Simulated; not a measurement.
## MoW and its competing phases

Level of theory: DFT PBE, scalar-relativistic, plane waves, PAW. Settings: cutoff 420 eV, Γ-centred meshes spaced at most about 0.3 Å⁻¹, and about 0.25 Å⁻¹ or finer for metals (2π included), Gaussian smearing. No spin polarisation.

The zero of energy is the elements' standard structures at the same level; no fitted shifts are applied.

Temperature and zero-point effects are left out. The k mesh leaves some 4 meV/atom of noise in the energy of each metallic cell. These runs have no spin–orbit coupling, which can matter for W.

The competitors are the elements and 1 reference phase of this chemical system (from databases or known types: MoW), relaxed at the same level; other known phases may be missing.

The candidate was reached from: random cell.

```
Mo W
1.0
     0.00000    3.17238    3.17238
     3.17238    0.00000    3.17238
     3.17238    3.17238    0.00000
Mo W
2 2
Direct
  0.50000 0.50000 0.50000
  0.75000 0.75000 0.75000
  0.00000 0.00000 0.00000
  0.25000 0.25000 0.25000
```

Task: Where does it stand against these competitors?

Result: Too close to call. Its formation energy is -0.001 eV/atom. The lowest competing phase at this composition is this:

```csv
phase,space group,source,share of atoms,ΔE_f (eV/atom)
MoW,Cmmm (No. 65),Materials Project,1.0000,-0.002
```

The candidate lies level with this phase within the noise. The candidate matches no cell in the subsets of the Crystallography Open Database and the Materials Project at hand. Checks: no imaginary mode on a 2×2×2 q mesh. It has the NaTl (B32) type.
